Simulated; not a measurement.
## ThTe3 (ReO3-type structure)

The computed numbers are results of PBEsol, scalar-relativistic (no spin polarisation) in a plane-wave PAW code at 420 eV, 6×6×6 k-mesh, Gaussian smearing of 0.05 eV; PAW files: the program's generated set soft_2.

```cif
data_structure
_symmetry_space_group_name_H-M 'Pm-3m'
_symmetry_Int_Tables_number 221
_cell_length_a 6.0438
_cell_length_b 6.0438
_cell_length_c 6.0438
_cell_angle_alpha 90.000
_cell_angle_beta 90.000
_cell_angle_gamma 90.000
_cell_volume 220.76
loop_
_atom_site_label
_atom_site_type_symbol
_atom_site_symmetry_multiplicity
_atom_site_Wyckoff_symbol
_atom_site_fract_x
_atom_site_fract_y
_atom_site_fract_z
_atom_site_occupancy
Th1 Th 1 a 0.00000 0.00000 0.00000 1
Te1 Te 3 d 0.50000 0.00000 0.00000 1
```

The structure was built from a prototype; whether the compound forms in it isn't claimed. The ideal cubic cell shuts out tilts of the octahedra, which such structures often take.

Problem. Which orbitals carry the states at the Fermi level, and how many states are there?

Solution. Within 0.1 eV of it: Te 5p 91 % (shares among the projected shells). The Fermi level sits on a steep edge: the density of states is 4.5, 4.0 and 3.3 states/eV per cell at −0.1, 0 and +0.1 eV.

Density of states (tetrahedra, averaged over 0.5 eV; states/eV per cell of 4 atoms; energy in eV from the Fermi level; projections on Löwdin-orthogonalised atomic orbitals, summed over sites):

```
    E  total  Te 5p  Th 5f  Th 6d  Th 7s  Te 5s
-3.60    0.0    0.0    0.0    0.0    0.0    0.0
-3.10    1.1    0.7    0.0    0.1    0.2    0.0
-2.60    2.2    1.4    0.0    0.5    0.2    0.0
-2.10    4.8    3.3    0.0    1.3    0.1    0.0
-1.60    6.8    5.1    0.1    1.4    0.0    0.1
-1.10    6.2    5.0    0.2    0.9    0.0    0.0
-0.60    6.1    5.1    0.5    0.3    0.0    0.0
-0.10    6.1    5.3    0.6    0.2    0.0    0.0
 0.40    2.4    2.3    0.1    0.0    0.0    0.0
 0.90    0.2    0.2    0.0    0.0    0.0    0.0
 1.40    0.0    0.0    0.0    0.0    0.0    0.0
 1.90    1.2    0.0    0.1    1.0    0.0    0.0
 2.40    3.3    0.2    1.1    1.7    0.0    0.0
 2.90   13.8    0.3   11.9    1.0    0.0    0.0
 3.40   10.2    0.9    8.6    0.4    0.0    0.1
 3.90    9.2    1.8    3.5    3.4    0.1    0.1
 4.40    3.7    0.6    0.2    2.1    0.1    0.2
 4.90    2.1    0.2    0.1    0.8    0.2    0.2
 5.40    2.6    0.2    0.1    0.4    0.2    0.1
 5.90    2.9    0.2    0.0    0.5    0.2    0.1
```

A formal count (Th⁴⁺, Te²⁻) falls 2 electrons a formula unit short of closing the anions' shells, so the anion bands keep holes, which fits the metal found.

No spin–orbit coupling, a notable omission for heavy elements. The program warned that the potential is rough where the density is thin (voids or gaps), so long spacings are poorly fixed.

Run time: the PBEsol single point behind this (4 atoms in its input) took 18 s (wall time) on 4 threads of Arm Neoverse V1, with a peak memory of 0.84 GiB. Command: `dft run input.yaml --threads 4 --pin off --max-ram 4096MiB --backend cpu --events-out ev --progress --plain --runs-dir out`. The host was shared with other jobs. The program was a development build.
